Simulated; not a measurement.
Here is an unrelaxed guess for TiSi₂N₃.

```
CELL_PARAMETERS angstrom
3.28952 0.00000 0.00000
-1.64476 2.84881 0.00000
0.00000 0.00000 8.05765
ATOMIC_POSITIONS crystal
Ti 0.00000 0.00000 0.00000
Si 0.33333 0.66667 0.33333
Si 0.66667 0.33333 0.66667
N 0.33333 0.66667 0.83333
N 0.66667 0.33333 0.16667
N 0.00000 0.00000 0.50000
```

These are results of an electronic-structure code, DFT PBE, scalar-relativistic, plane waves, PAW, not measurements. Cutoff 420 eV; k points 6×6×2 on the computed 6-atom cell (Γ-centred); Gaussian smearing, width 0.10 eV; collinear spin from starting moments 1.0 0.0 0.0 0.0 0.0 0.0 μB.

Energies over the elements count from the elements' standard structures at the same level (N₂ as a molecule), with no fitted energy shifts.

Problem. How far from equilibrium is it?

Solution. The pressure is -32.2 GPa (the mean over three directions, positive in compression), the largest force is 0.44 eV/Å, and the energy is +0.21 eV/atom against the elements. The shortest distance is 2.33 Å.

Problem. How much does it gain on relaxing, and where does it end?

Solution. Relaxing gains about 0.74 eV/atom (the start's value is from the coarse mesh, so the gain is rough) in 16 ionic steps and ends at −0.53 eV/atom on the finer mesh. The symmetry stays P-3m1 (No. 164). The volume per atom shrinks by 30.3 %, from 12.6 to 8.8 Å³. The shortest distance goes from 2.33 Å (Si–N and Ti–N) to 1.85 Å (Si–N). The ratio c/a of the conventional cell changes by a factor of 1.12. Conventional cell: a = 2.810 Å, c = 7.702 Å. Around Ti lie 6 N at 2.36 Å and 6 Ti at 2.81 Å; around Si lie 3 N at 1.85 Å and 3 N at 2.05 Å; N on a site of symmetry 3m is surrounded by 3 Si at 1.85 Å and 3 Ti at 2.36 Å; 1 more site not described.

The last run used an 18×18×6 mesh (in the run's order of axes) for its 6-atom cell and Gaussian smearing of 0.10 eV. The relaxation can't lower the symmetry of the start. Symmetry constrained the relaxation, so the result can be a saddle point. Another cell of TiSi2N3 relaxed alike, in Cm, lies 192 meV/atom lower, so this cell isn't the stable form at this level.

Wall times with 6 atoms in the input, where recorded: PBE single point, 5.2 s; PBE cell relaxation (3 runs), 28 s to 7.2 min each. They ran on one thread of Intel Xeon 6975P-C (Granite Rapids). Launch command: `dft run input.yaml --threads 1 --pin off --max-ram 2560MiB --backend cpu --events-out ev --progress --plain --runs-dir out`. Each time covers all that its run computed. The hosts were shared, and the program was a development build.
